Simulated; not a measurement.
The calculation used an electronic-structure code, DFT PBE, scalar-relativistic, plane waves, PAW. All cells share a 420 eV cutoff and Γ-centred k meshes spaced about 0.3 Å⁻¹ or finer (0.25 for metals, 2π included). No spin polarisation in the final relaxations.

All energies are static (0 K, no zero-point motion). All come from trial cells, and lower structures may exist.

**Question.** These unrelaxed guesses for NbTe2Mo3 are each relaxed within their symmetry. Order them by the energy at which they end, lowest first.
A.

Space group P4mm (No. 99). a = 3.350 Å, b = 3.350 Å, c = 11.800 Å, α = 90.00°, β = 90.00°, γ = 90.00°
| atom | site | symmetry | x | y | z |
| --- | --- | --- | --- | --- | --- |
| Nb | 1a | 4mm | 0.0000 | 0.0000 | 0.4350 |
| Te | 1b | 4mm | 0.5000 | 0.5000 | 0.8350 |
| Te | 1a | 4mm | 0.0000 | 0.0000 | 0.1650 |
| Mo | 1b | 4mm | 0.5000 | 0.5000 | 0.5650 |
| Mo | 1b | 4mm | 0.5000 | 0.5000 | 0.3030 |
| Mo | 1a | 4mm | 0.0000 | 0.0000 | 0.6970 |

B.

Space group P4mm (No. 99). a = 3.882 Å, b = 3.882 Å, c = 8.255 Å, α = 90.00°, β = 90.00°, γ = 90.00°
| atom | site | symmetry | x | y | z |
| --- | --- | --- | --- | --- | --- |
| Nb | 1a | 4mm | 0.0000 | 0.0000 | 0.6217 |
| Te | 1b | 4mm | 0.5000 | 0.5000 | 0.7365 |
| Te | 1a | 4mm | 0.0000 | 0.0000 | 0.2649 |
| Mo | 2c | 2mm. | 0.5000 | 0.0000 | 0.9999 |
| Mo | 1b | 4mm | 0.5000 | 0.5000 | 0.3771 |

**Answer.** A (ends in P4mm, 0 meV/atom), B (ends in P4mm, 274 meV/atom).

No dispersion correction is applied, so the spacing and binding between layers, chains or molecules are poorly described (P4mm at 20.9 Å³/atom), and this can change margins and order among such cells. These runs have no spin–orbit coupling, which can matter for Te. Cells relaxed within their symmetry can be saddle points. Some candidate types were left out of the draw beforehand, so a known form may be missing.

Run times: 4 of the runs behind this (PBE cell relaxation; inputs of 6 atoms) needed 21 s to 2 min of wall time each, on one thread of Intel Xeon 6975P-C (Granite Rapids). Launch command: `dft run input.yaml --threads 1 --pin off --max-ram 2560MiB --backend cpu --events-out ev --progress --plain --runs-dir out`. The hosts were shared, and the program was a development build.
